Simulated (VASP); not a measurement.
Wanted: the native input for a VASP 6.6.1 run.

| Quantity | Value |
| --- | --- |
| Task | single point |
| Functional | PBE |
| Potentials or basis | VASP PAW PBE potentials, release 64 (H, Rh_pv) |
| Cutoff | 520 eV |
| k mesh | 11 × 11 × 11 |
| Occupations | fermi-dirac, width 0.05 eV |
| Spin | no spin polarisation |
| Further INCAR settings | ALGO = Normal; EDIFF = 1e-07; NBANDS = 15 |

The structure of HRh lies in POSCAR:

```
HRh
1.0
    0.0000000000      2.0755300000      2.0755300000
    2.0755300000      0.0000000000      2.0755300000
    2.0755300000      2.0755300000      0.0000000000
H Rh
1 1
Direct
    0.0000000000      0.0000000000      0.0000000000
    0.7500000000      0.7500000000      0.7500000000
```

The cell was built by a generator and needn't be a form met in nature.

The input as run:

INCAR

```
ALGO = Normal
EDIFF = 1E-7
ENCUT = 520
GGA = PE
ISIF = 2
ISMEAR = -1
LASPH = True
LCHARG = True
LELF = True
LREAL = False
LVHAR = True
LWAVE = False
NBANDS = 15
NELM = 60
PREC = Accurate
SIGMA = 0.05
```

KPOINTS

```
k-points
0
Gamma
  11 11 11
```

Potentials or basis: VASP PAW PBE potentials, release 64 (H, Rh_pv).

The run is started by

```sh
$ cat potpaw_PBE.64/H/POTCAR potpaw_PBE.64/Rh_pv/POTCAR > POTCAR
$ mpirun -np 1 vasp_std > vasp.out
```

It gave:

- Pressure: -0.8 GPa
- Band gap on the k mesh: none (metal or under the smearing width)

It took 14 s on 1 thread of AMD EPYC 7R13 Processor (Zen 3) (shared host), peak memory 0.12 GiB.
